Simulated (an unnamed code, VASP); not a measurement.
# Two plane-wave programs on MoH5

The input INCAR:

```
SYSTEM = MoH5
PREC = Accurate
ENCUT = 600
EDIFF = 1E-6
ISMEAR = 0
SIGMA = 0.1
LREAL = .FALSE.
LASPH = .TRUE.
NELM = 80
ALGO = Normal
ISIF = 3
LWAVE = .FALSE.
LCHARG = .FALSE.
GGA = PE
IBRION = 2
NSW = 90
EDIFFG = -0.04
```

Contents of KPOINTS:

```
Automatic mesh
0
G
  6 6 4
  0 0 0
```

POSCAR

```
MoH5
1.0
    3.7067389000      0.0000000000      0.0000000000
    0.0000000000      3.7067389000      0.0000000000
    0.0000000000      0.0000000000      4.9712583400
H Mo
5 1
Direct
    0.3489060900      0.0000000000      0.5454677300
    0.6510939100      0.0000000000      0.5454677300
    0.0000000000      0.3489060900      0.5454677300
    0.0000000000      0.6510939100      0.5454677300
    0.5000000000      0.5000000000      0.7357092000
    0.5000000000      0.5000000000      0.1278882800
```

Input for the unnamed code:

```yaml
crystal:
  lattice:
    - [3.7067389, 0.0, 0.0]
    - [0.0, 3.7067389, 0.0]
    - [0.0, 0.0, 4.97125834]
  atoms:
    - { symbol: H, position: [0.34890609, 0.0, 0.54546773] }
    - { symbol: H, position: [0.65109391, 0.0, 0.54546773] }
    - { symbol: H, position: [0.0, 0.34890609, 0.54546773] }
    - { symbol: H, position: [0.0, 0.65109391, 0.54546773] }
    - { symbol: H, position: [0.5, 0.5, 0.7357092] }
    - { symbol: Mo, position: [0.5, 0.5, 0.12788828] }
basis:
  ecutwfc: 420
kpoints:
  mp_grid: { grid: [6, 6, 4] }
hamiltonian:
  xc: pbe
scf:
  occupations: { method: gaussian, width: 0.1 }
  lower_state_search: "off"
output:
  forces: true
  stress: true
  eigenvalues: true
relax:
  adjacent_minimum: "off"
  f_tol: 0.04
  max_steps: 70
  cell: { stress_tol: 0.4 }
```

Alike in both runs: task relaxation of cell and atoms; functional PBE; k mesh 6 × 6 × 4; occupations gaussian, width 0.1 eV; no spin polarisation.

|  | VASP | unnamed code |
| --- | --- | --- |
| version | VASP 6.6.1 | unnamed code |
| potentials or method | VASP PAW PBE potentials, release 64 (H, Mo_sv) | scalar-relativistic, plane waves, PAW |
| plane-wave cutoff (eV) | 600 | 420 |
| valence electrons in the cell | 19 | 19 |

```csv
,VASP,unnamed code,unnamed code less VASP
"gap on the k mesh at the Fermi level, each at its own relaxed structure (eV)",none,none,-
relaxed volume (Å³/atom),8.60,9.58,+0.977
relaxed cell length with the largest relative difference (Å),6.910,7.726,+0.8156
energy change over the relaxation (meV/atom),-798,-808,-10.2
```

A gap of «none» marks a metal or a gap that the smearing closes. One of these differences is far larger than is usual between the two programs; its cause wasn't traced.

Caveats: the volume moved by over 15 % (VASP).

Run times:

- unnamed code: 184 s of wall time on 1 thread of an Intel Xeon at 2.5 GHz (Skylake/Cascade Lake), started by `dft run input.yaml --threads 1 --pin off --max-ram 2560MiB --backend cpu --events-out ev --progress --plain --runs-dir out`.

Each time is that of a single run on a host shared with other jobs, which can slow it. The unnamed code's time covers its whole relaxation, of 32 steps. The unnamed code was a development build. These times show the scale of the cost.
